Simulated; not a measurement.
# ZrSe₂ (CdI2 type) under strain

ZrSe₂, CdI2 type, relaxed with r2SCAN+rVV10 in a PAW code. It is trigonal, P-3m1 (No. 164); conventional cell a = 3.788 Å, c = 6.180 Å, 25.60 Å³ an atom. Zr is surrounded by 6 Se at 2.69 Å; Se is surrounded by 3 Zr at 2.69 Å.

The axes x, y and z are those of this cell:
```yaml
crystal:
  lattice:
    - [3.78811, 0.00000, 0.00000]
    - [-1.89406, 3.28060, 0.00000]
    - [0.00000, 0.00000, 6.18006]
  atoms:
    - { symbol: Zr, position: [0.00000, 0.00000, 0.00000] }
    - { symbol: Se, position: [0.33333, 0.66667, 0.25381] }
    - { symbol: Se, position: [0.66667, 0.33333, 0.74619] }
```

Unstrained: The PBE gap is indirect, 0.306 eV (k = (-0.047, 0.021, 0) to L), below the direct gap of 1.052 eV at Γ. The r2SCAN gap is indirect, 0.608 eV (k = (-0.047, 0.021, 0) to L), below the direct gap of 1.348 eV at Γ. The HSE06 gap is indirect, 0.953 eV (k = (-0.047, 0.021, 0) to L), below the direct gap of 1.793 eV at Γ. Meshes: PBE 12×12×4, r2SCAN 12×12×4, HSE06 6×6×4. Strains are changes of length per length, and xy shears are angles. After each strain the atoms were relaxed again with r2SCAN+rVV10 within the symmetry that the strain leaves, so tilts or polar shifts that break it weren't tested; points keep the names that they have in the unstrained zone. No spin polarisation and no zero-point or thermal motion.

Changes of the least gap in eV (an overlap counts as a negative gap):
```csv
strain,volume change (%),space group,PBE,r2SCAN,HSE06
isotropic -5.0 % on every length,-14.3,P-3m1,-0.734,-0.770,-0.899
"epitaxial +5.0 % in the xy plane, free normal strain -2.50 %",+7.5,P-3m1,+0.141,+0.133,+0.174
uniaxial -4.0 % along z,-4.0,P-3m1,-0.253,-0.263,-0.288
uniaxial -5.0 % along x,-5.0,C2/m,-0.602,-0.624,-0.693
"xy shear, engineering strain (angle) +5.0 %",-0.1,P-1,-0.188,-0.188,-0.214
```

Isotropic -5.0 % on every length. PBE: gap 0.31 before, none (overlap 0.43) after (eV); it has closed. r2SCAN: gap 0.61 before, none (overlap 0.16) after (eV); it has closed. HSE06: the gap goes from 0.953 to 0.054 eV (-0.899 eV); the edges go from (-0.047, 0.021, 0) → L to Γ → L; so small a gap is at the limit of these settings. Stress change with PBE, compression positive: xx +9.29, yy +9.29, zz +5.73 GPa.

Epitaxial +5.0 % in the xy plane, free normal strain -2.50 %. HSE06: the gap goes from 0.953 to 1.127 eV (+0.174 eV); the edges go from (-0.047, 0.021, 0) → L to Γ → L. Stress change with PBE, compression positive: xx -5.26, yy -5.26, zz -0.41 GPa.

Uniaxial -4.0 % along z, other directions held. HSE06: the gap goes from 0.953 to 0.665 eV (-0.288 eV); the edges go from (-0.047, 0.021, 0) → L to Γ → L. Stress change with PBE, compression positive: xx +0.56, yy +0.56, zz +1.97 GPa.

Uniaxial -5.0 % along x, other directions held. PBE: gap 0.31 before, none (overlap 0.30) after (eV); it has closed. r2SCAN: gap 0.61 before, none (overlap 0.02) after (eV); it has closed. HSE06: the gap goes from 0.953 to 0.260 eV (-0.693 eV); the L points, equivalent before, split by 190 meV, and the conduction bottom lies at those like (0, 1/2, 1/2); the edges go from (-0.047, 0.021, 0) → L to Γ → L. Stress change with PBE, compression positive: xx +6.01, yy +1.29, zz +0.79, yz -0.26 GPa.

Xy shear, engineering strain (angle) +5.0 %. HSE06: the gap goes from 0.953 to 0.739 eV (-0.214 eV); the edges go from (-0.047, 0.021, 0) → L to Γ → L. Stress change with PBE, compression positive: xx +0.03, yy +0.18, zz +0.02, xy -2.09, xz +0.19, yz -0.04 GPa.

Spin-orbit coupling is left out.

Where bands overlap the cell is a metal at that level, and these k meshes limit energies, forces and stress. Overlaps of a few tenths of an eV in semilocal functionals can be an artefact that a hybrid or GW lifts.

Where an edge lies off the special points, it is a point of the mesh or the k point where a search put PBE's edge or least direct gap, reused for the other functionals, whose own edges may lie a little apart.

Coordinates of k points refer to the reciprocal vectors of the primitive cell of the runs.

The meshes of the hybrids are coarse, so their gaps aren't converged to the digits shown.

Wall times with 3 atoms in the input: PBE single point (6 runs), 7.4 to 33 s each; r2SCAN single point (6 runs), 16 to 78 s each; HSE06 single point (6 runs), 3.3 to 11 min each. They ran on 2 threads of Arm Neoverse N1. Launch command: `dft run input.yaml --threads 2 --pin off --max-ram 2211MiB --backend cpu --events-out ev --progress --plain --runs-dir out`. Each time covers all that its run computed. The hosts were shared with other jobs. The program was a development build.
